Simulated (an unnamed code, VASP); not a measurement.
# Two plane-wave programs on CoH6

```
Co H
1.0
    -2.19452    2.19452    2.19452
     2.19452   -2.19452    2.19452
     2.19452    2.19452   -2.19452
Co H
1 6
Direct
  0.00000 0.00000 0.00000
  0.00000 0.40244 0.40244
  0.00000 0.59756 0.59756
  0.40244 0.00000 0.40244
  0.59756 0.00000 0.59756
  0.40244 0.40244 0.00000
  0.59756 0.59756 0.00000
```

Change from the starting cell: species swapped into the RhF6 type (Im-3m, No. 229).

Alike in both runs: functional PBE; k mesh 6 × 6 × 6; occupations gaussian, width 0.1 eV; collinear spin.

The unnamed code relaxed the structure, and its values are those at the end. VASP's run is a single point on that final structure, the one shown.

|  | VASP | unnamed code |
| --- | --- | --- |
| version | VASP 6.6.1 | unnamed code |
| potentials or method | VASP PAW PBE potentials, release 64 (Co, H) | scalar-relativistic, plane waves, PAW |
| plane-wave cutoff (eV) | 520 | 420 |
| valence electrons in the cell | 15 | 23 |

```csv
,VASP,unnamed code,unnamed code less VASP
gap on the k mesh at the Fermi level (eV),none,none,-
pressure (GPa),-0.1,0.2,+0.22
rms of the force components (eV/Å),0.001,0.014,+0.0137
net moment per atom (μB),0.16,0.16,+0.001
size of the moment on the site where the two differ most (μB),1.22,1.10,-0.112
```

Site moments also hang on the region over which each program counts them. A gap of «none» marks a metal or a gap that the smearing closes. The functional is the same, so the differences come from potentials, cutoffs and numerics. The two sets of potentials don't hold the same shells in valence.

Time and hardware:

|  | unnamed code | VASP |
| --- | --- | --- |
| wall time | 5.8 s | not given |
| run on | 1 thread | 1 core |
| processor | Intel Xeon 6975P-C (Granite Rapids) | AMD EPYC 9R14 (Zen 4) |
| launch command | `dft run input.yaml --threads 1 --pin off --max-ram 2048MiB --backend cpu --events-out ev --progress --plain --runs-dir out` | `mpirun -np 1 vasp_std > vasp.out` |

Each time is that of a single run on a host shared with other jobs, which can slow it. The unnamed code's time covers its whole relaxation, of 5 steps. The unnamed code was a development build.
